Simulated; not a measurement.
## Calculated with an electronic-structure code: NbP, relaxation

The command:

```bash
dft run input.yaml --threads 2 --pin off --max-ram 4096MiB --backend cpu --events-out ev --progress --plain --runs-dir out
```

The input file (plane waves):

```yaml
crystal:
  lattice:
    - [0.0, 2.58112868, 2.58112868]
    - [2.58112868, 0.0, 2.58112868]
    - [2.58112868, 2.58112868, 0.0]
  atoms:
    - { symbol: Nb, position: [0.0, 0.0, 0.0], spin: 2.0 }
    - { symbol: P, position: [0.5, 0.5, 0.5] }
kpoints:
  mp_grid: { grid: [8, 8, 8], shift: [0, 0, 0] }
magnetization:
  spin_polarized: true
scf:
  occupations: { method: fermi_dirac }
  lower_state_search: "off"
hamiltonian:
  pseudopotentials: { kind: paw }
  xc: r2scan
basis:
  ecutwfc: 500
  fft_grid_basis: typed
relax:
  max_steps: 60
  cell: { p_target: 0.0 }
  f_tol: 0.03
output:
  forces: true
  stress: true
  eigenvalues: true
  bader: true
  populations: true
  elf: true
  write_potential: true
  volumetric_format: npy
  dos:
    e_range: [-12, 8]
    de: 0.05
    projected: { site_lists: { Nb: [Nb], P: [P] } }
  write_density: true
checkpoint:
  read: saved_state
```

Origin of the cell: a known structure type with other elements, at an estimated volume, so it need not be a known compound.

The smearing width isn't typed, so it takes its default of 0.1 eV.

The saved state is a converged single point of the same cell.

Excerpt of the output:

```
SCF iter   1: F=-5324.185017 eV  HF=-5324.179775 eV  Δρ=1.57e-3  dr2=3.85e-4  dr2_τ=1.87e-4  dr2_m=1.30e-4  M=0.002 μB ∫|m|=0.005 μB
SCF iter   2: F=-5324.185642 eV  HF=-5324.184525 eV  Δρ=7.82e-4  dr2=1.78e-4  dr2_τ=3.79e-5  dr2_m=1.43e-6  M=0.001 μB ∫|m|=0.001 μB  κ⁻¹=1.0e0(r=1)
SCF iter   3: F=-5324.185755 eV  HF=-5324.185681 eV  Δρ=2.09e-4  dr2=1.25e-5  dr2_τ=2.58e-6  dr2_m=9.23e-7  M=0.001 μB ∫|m|=0.001 μB  κ⁻¹=8.0e-3(r=2)
SCF iter   4: F=-5324.185762 eV  HF=-5324.185751 eV  Δρ=7.07e-5  dr2=2.21e-6  dr2_τ=1.78e-7  dr2_m=5.19e-7  M=0.001 μB ∫|m|=0.001 μB  κ⁻¹=2.3e-3(r=3)
SCF iter   5: F=-5324.185764 eV  HF=-5324.185757 eV  Δρ=6.01e-5  dr2=3.38e-7  dr2_τ=1.28e-7  dr2_m=3.02e-7  M=0.000 μB ∫|m|=0.001 μB  κ⁻¹=1.6e-4(r=4)
SCF iter   6: F=-5324.185764 eV  HF=-5324.185761 eV  Δρ=2.68e-5  dr2=1.66e-8  dr2_τ=1.16e-8  dr2_m=1.75e-7  M=0.000 μB ∫|m|=0.001 μB  κ⁻¹=3.4e-6(r=5)
SCF iter   7: F=-5324.185764 eV  HF=-5324.185763 eV  Δρ=2.04e-5  dr2=7.16e-9  dr2_τ=6.01e-9  dr2_m=1.03e-7  M=0.000 μB ∫|m|=0.000 μB  κ⁻¹=1.1e-6(r=6)
SCF iter   8: F=-5324.185764 eV  HF=-5324.185764 eV  Δρ=1.40e-5  dr2=2.83e-10  dr2_τ=2.82e-9  dr2_m=6.12e-8  M=0.000 μB ∫|m|=0.000 μB  κ⁻¹=5.8e-8(r=7)
SCF iter   9: F=-5324.185764 eV  HF=-5324.185764 eV  Δρ=1.09e-5  dr2=6.19e-11  dr2_τ=1.50e-9  dr2_m=3.68e-8  M=0.000 μB ∫|m|=0.000 μB
SCF iter  10: F=-5324.185765 eV  HF=-5324.185764 eV  Δρ=6.12e-6  dr2=3.58e-11  dr2_τ=4.19e-10  dr2_m=1.17e-8  M=0.000 μB ∫|m|=0.000 μB  κ⁻¹=1.0e0(r=1)
SCF iter  11: F=-5324.185765 eV  HF=-5324.185765 eV  Δρ=1.20e-6  dr2=1.01e-11  dr2_τ=2.86e-11  dr2_m=4.46e-10  M=0.000 μB ∫|m|=0.000 μB  κ⁻¹=1.3e-2(r=2)
SCF iter  12: F=-5324.185765 eV  HF=-5324.185765 eV  Δρ=4.54e-7  dr2=4.06e-12  dr2_τ=1.15e-11  dr2_m=6.26e-11  M=0.000 μB ∫|m|=0.000 μB  κ⁻¹=2.2e-3(r=3)
SCF iter  13: F=-5324.185765 eV  HF=-5324.185765 eV  Δρ=1.78e-7  dr2=1.55e-12  dr2_τ=1.52e-12  dr2_m=9.10e-12  M=0.000 μB ∫|m|=0.000 μB
relax step   1: F+E_penalty+E_count = -5324.185765 eV  Δ(F+E_penalty+E_count) = +0.000e0 eV  max|allowed force component| = 0.0 eV/Å  Δτ_max = 0.0000 Å  P = -8.654 GPa  Ω = 34.392 Å³  (13 SCF […]
relax step   2: F+E_penalty+E_count = -5324.219135 eV  Δ(F+E_penalty+E_count) = -3.337e-2 eV  max|allowed force component| = 0.0 eV/Å  Δτ_max = 0.0000 Å  P = +6.242 GPa  Ω = 31.487 Å³  energy […]
relax step   3: F+E_penalty+E_count = -5324.238576 eV  Δ(F+E_penalty+E_count) = -1.944e-2 eV  max|allowed force component| = 0.0 eV/Å  Δτ_max = 0.0000 Å  P = -0.526 GPa  Ω = 32.643 Å³  energy […]
relax step   4: F+E_penalty+E_count = -5324.238769 eV  Δ(F+E_penalty+E_count) = -1.937e-4 eV  max|allowed force component| = 0.0 eV/Å  Δτ_max = 0.0000 Å  P = -0.027 GPa  Ω = 32.550 Å³  energy […]
relax step   5: F+E_penalty+E_count = -5324.238166 eV  Δ(F+E_penalty+E_count) = +6.034e-4 eV  max|allowed force component| = 0.0 eV/Å  Δτ_max = 0.0000 Å  P = -0.030 GPa  Ω = 32.550 Å³  stress off target by 3.03e-2 GPa […]
the starting moments were not kept: the SCF closed with an absolute magnetisation of 1.6e-6 μB, where they sum to 2 μB in size (1 site). That is at most 0.1 of that sum. Measured as dr2_m mea […]
SCF 5 converged in 7 iterations: F = -5324.238166 eV  dr2 = 3.89e-12
basis re-selected at this cell: Δ(F+E_penalty+E_count) = +6.034e-4 eV, ΔP = -0.003 GPa vs the last step (what re-selecting the basis moved, of the pressure what is left beyond the Pulay corre […]
SCF converged after 7 iterations
Stability not checked: this state was not tested for a lower state beside it, because the mixer in use, unlike msr1, does not test its closes by its own steps (another_mixer; see scf.mixing.algorithm and scf.lower_state_search)
Magnetization: 0.0000 μB (9.0000 up, 9.0000 down)
Absolute magnetization: 0.0000 μB (∫|ρ↑−ρ↓|, with the PAW one-centre terms)
Spin contamination: 0.0000 ħ² per cell (⟨S²⟩ above its minimum at these occupations)
Per-site moments (μB) at R_I (Å): [(1.151e-6, 1.045353), (-1.098e-7, 1.045353)]
Free energy (F): -5324.238166 eV
Harris-Foulkes:  -5324.238166 eV  (|F-HF|=9.09e-12)
Internal energy: -5324.193544 eV  (E = F + TS)
E sigma→0 (E₀):  -5324.215855 eV
Entropy (-TS):   -0.044622 eV (-22.311 meV/atom)
Fermi energy:    15.727127 eV
--- Per-component energies (eV) ---
  E_band       = -88.142627
  E_kinetic    = 466.738457
  E_local      = -860.127141  (includes V_loc(G=0)·N_el)
  E_nonlocal   = 152.754180
  E_hartree    = 277.060967
  E_xc         = -229.518371
  E_vxc        = -303.474472  (∫ρ·V_xc dr)
  E_paw        = -3666.061049  (= ΣΔE_a)
  E_vpaw       = -115.794446  (= ΣTr[D̂ρ^β])
  E_aug_tail   = 0.000006  (compensation charges beyond the density's cutoff)
  E_vtau       = 17.638878  (kinetic-family band-sum trace: ∫τ·v_τ [+ j·A + Jᵃ·Aᵃ] dr)
  E_ewald      = -1464.757321
  E_core_change = -0.283273  (= ΣΔE_core)
  E_smearing   = -0.044622  (= −TS)
  Σ components = -5324.238166   (vs F -5324.238166, Δ=0.00e0)
--- Forces (eV/Å), atoms counted from 1 ---
  atom   1  Nb     0.000000    -0.000000     0.000000
  atom   2  P      0.000000    -0.000000     0.000000
  max |Σ_I F_I| component: 0.0 eV/Å
--- Stress (GPa, compression-positive) ---
       -0.030349       0.000000      -0.000000
        0.000000      -0.030349       0.000000
       -0.000000       0.000000      -0.030349
  P = ⅓ Tr σ = -0.0303 GPa (-0.303 kbar)
--- Relaxed structure (4 steps of the walk, 4 accepted, 1 SCFs on fresh bases) ---
  F+E_penalty+E_count = -5324.238166 eV   max|allowed force component| = 0.0 eV/Å   (the final SCF, on the basis selected at the relaxed cell)
  cell:  # Å, volume = 32.5497 Å³
    - [0.0, 2.534189, 2.534189]
    - [2.534189, 0.0, 2.534189]
    - [2.534189, 2.534189, 0.0]
  atoms:
    - { symbol: Nb, position: [0.0, 0.0, 0.0] }
    - { symbol: P, position: [0.5, 0.5, 0.5] }
--- Löwdin populations: 2 sites ---
  site symbol       q [e]    m [muB]
     0     Nb     12.8239     0.0000
     1      P      5.0608    -0.0000
  spilling = 0.006409 (of n_electrons = 18.000000)
--- Bader charges: 2 sites ---
  site symbol  charge [e]  shift [e]    m [muB]
     0     Nb      1.3979     0.0024     0.0000
     1      P     -1.3979     0.0024     0.0000
  estimated error of the sums over rays = 7.0e-4 e
```

Before:

Space group Fm-3m (No. 225); the run's cell has a = 3.650 Å, b = 3.650 Å, c = 3.650 Å, α = 60.00°, β = 60.00°, γ = 60.00°. Shortest distances: Nb–P 2.58 Å.

The relaxed structure.

Space group Fm-3m (No. 225); the run's cell has a = 3.584 Å, b = 3.584 Å, c = 3.584 Å, α = 60.00°, β = 60.00°, γ = 60.00°. Shortest distances: Nb–P 2.53 Å, Nb–Nb 3.58 Å, P–P 3.58 Å.

- Free energy lowered by: 26.2 meV/atom
- Volume change: -5.36 %
- Final pressure: -0.03 GPa
- Relaxation steps listed: 5
- Formation energy (elements under the same functional, gases as molecules, uncorrected): -0.711 eV/atom

Caveats: a starting moment was lost; no moments, though an odd count or open d shells may carry them; the relaxation held the start's symmetry, so the end may be a saddle point.

Time: 26 s on 2 threads of Arm Neoverse V2, with other jobs on the host, peak memory 0.41 GiB, from a saved density.
